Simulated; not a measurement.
These are results of DFT PBE, scalar-relativistic, plane waves, PAW, not measurements. Each cell gets a short relaxation within its symmetry: 420 eV, a coarse mesh through Γ, smearing of 0.15 eV, at most 16 steps to 0.08 eV/Å and 0.8 GPa. No spin polarisation. Energies are free energies per atom, good to about 0.1 eV/atom between metallic cells, end volumes are rough, and groups of ends are read at 0.1 Å.

Two trial cells of BiSbS4, not yet relaxed:

A.

```cif
data_structure
_symmetry_space_group_name_H-M 'P-6m2'
_symmetry_Int_Tables_number 187
_cell_length_a 6.1226
_cell_length_b 6.1226
_cell_length_c 4.8296
_cell_angle_alpha 90.000
_cell_angle_beta 90.000
_cell_angle_gamma 120.000
_cell_volume 156.79
loop_
_atom_site_label
_atom_site_type_symbol
_atom_site_symmetry_multiplicity
_atom_site_Wyckoff_symbol
_atom_site_fract_x
_atom_site_fract_y
_atom_site_fract_z
_atom_site_occupancy
Sb1 Sb 1 a 0.00000 0.00000 0.00000 1
Bi1 Bi 1 e 0.66667 0.33333 0.00000 1
S1 S 1 c 0.33333 0.66667 0.00000 1
S2 S 3 k 0.66523 0.83261 0.50000 1
```

B.

```cif
data_structure
_symmetry_space_group_name_H-M 'Cmmm'
_symmetry_Int_Tables_number 65
_cell_length_a 6.0760
_cell_length_b 6.7470
_cell_length_c 8.8199
_cell_angle_alpha 90.000
_cell_angle_beta 90.000
_cell_angle_gamma 90.000
_cell_volume 361.57
loop_
_atom_site_label
_atom_site_type_symbol
_atom_site_symmetry_multiplicity
_atom_site_Wyckoff_symbol
_atom_site_fract_x
_atom_site_fract_y
_atom_site_fract_z
_atom_site_occupancy
Sb1 Sb 2 b 0.50000 0.00000 0.00000 1
Bi1 Bi 2 d 0.00000 0.00000 0.50000 1
S1 S 8 n 0.50000 0.85865 0.23833 1
```

Question: Compare their energies before and after the relaxation.

Answer: As given, A is lower by 0.30 eV/atom. Relaxed, B is lower by 0.33 eV/atom, so the order turns round. A goes from P-6m2 at 26.1 Å³/atom to P-6m2 at 21.1 Å³/atom and gains 0.29 eV/atom. B goes from Cmmm at 30.1 Å³/atom to Cmmm at 23.5 Å³/atom and gains 0.92 eV/atom. The closest pair in A goes from S–S at 2.99 Å to S–S at 2.71 Å. The closest pair in B goes from S–S at 1.91 Å to S–S at 2.05 Å. At the end: the shortest distance is 2.71 Å (S–S) in A and 2.05 Å (S–S) in B. B holds S–S pairs (shortest 2.05 Å); in A the shortest S–S distance is 2.71 Å. The lowest end among all the guesses of this search lies 0.28 eV/atom under the better of the two.

These runs have no spin–orbit coupling, which can matter for Bi and Sb.

Run times: of two of the runs behind this (PBE cell relaxation; inputs of 6 atoms), the shorter needed 19 s of wall time and the longer 75 s, on one thread of AMD EPYC (Zen 3). Launch command: `dft run input.yaml --threads 1 --pin off --max-ram 2560MiB --backend cpu --events-out ev --progress --plain --runs-dir out`. The hosts were shared, and the program was a development build.
